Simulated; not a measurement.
Computed with DFT PBE, scalar-relativistic, plane waves, PAW. Settings: cutoff 420 eV, Γ-centred meshes spaced at most about 0.3 Å⁻¹, and about 0.25 Å⁻¹ or finer for metals (2π included), Gaussian smearing. No spin polarisation.

All energies are static (0 K, no zero-point motion).

**Question.** Order these relaxed structures of MgZn2Te3 by energy, lowest first, with the energy over the lowest of them.
A.

```cif
data_structure
_symmetry_space_group_name_H-M 'P6_3mc'
_symmetry_Int_Tables_number 186
_cell_length_a 4.4331
_cell_length_b 4.4331
_cell_length_c 21.9773
_cell_angle_alpha 90.000
_cell_angle_beta 90.000
_cell_angle_gamma 120.000
_cell_volume 374.04
loop_
_atom_site_label
_atom_site_type_symbol
_atom_site_symmetry_multiplicity
_atom_site_Wyckoff_symbol
_atom_site_fract_x
_atom_site_fract_y
_atom_site_fract_z
_atom_site_occupancy
Mg1 Mg 2 b 0.33333 0.66667 0.00232 1
Zn1 Zn 2 b 0.33333 0.66667 0.33266 1
Zn2 Zn 2 b 0.33333 0.66667 0.67110 1
Te1 Te 2 b 0.33333 0.66667 0.13106 1
Te2 Te 2 b 0.33333 0.66667 0.45463 1
Te3 Te 2 b 0.33333 0.66667 0.79323 1
```

B.

```cif
data_structure
_symmetry_space_group_name_H-M 'I4/mmm'
_symmetry_Int_Tables_number 139
_cell_length_a 4.1179
_cell_length_b 4.1179
_cell_length_c 17.6961
_cell_angle_alpha 90.000
_cell_angle_beta 90.000
_cell_angle_gamma 90.000
_cell_volume 300.08
loop_
_atom_site_label
_atom_site_type_symbol
_atom_site_symmetry_multiplicity
_atom_site_Wyckoff_symbol
_atom_site_fract_x
_atom_site_fract_y
_atom_site_fract_z
_atom_site_occupancy
Mg1 Mg 2 b 0.50000 0.50000 0.00000 1
Zn1 Zn 4 e 0.50000 0.50000 0.33283 1
Te1 Te 2 a 0.00000 0.00000 0.00000 1
Te2 Te 4 e 0.50000 0.50000 0.16842 1
```

**Answer.** A (0 meV/atom), B (223 meV/atom). Forms: A P6_3mc; B I4/mmm. Counting Te atoms around Mg and Zn (those within 1.25 times the shortest such distance or 1.15 times the sum of covalent radii, 1.27 where that leaves under three): A has Mg 4, Zn 4; B has Mg 6, Zn 6. Both come from invented guesses. The lowest form computed isn't among them: it has Mg and Zn ordered on zinc blende sites, space group P3m1 (No. 156), 31.1 Å³/atom and lies 4 meV/atom below the best shown.

Spin–orbit coupling, which can matter for Te, is left out. Cells relaxed within their symmetry can be saddle points. Some candidate types were left out of the draw beforehand, so a known form may be missing.
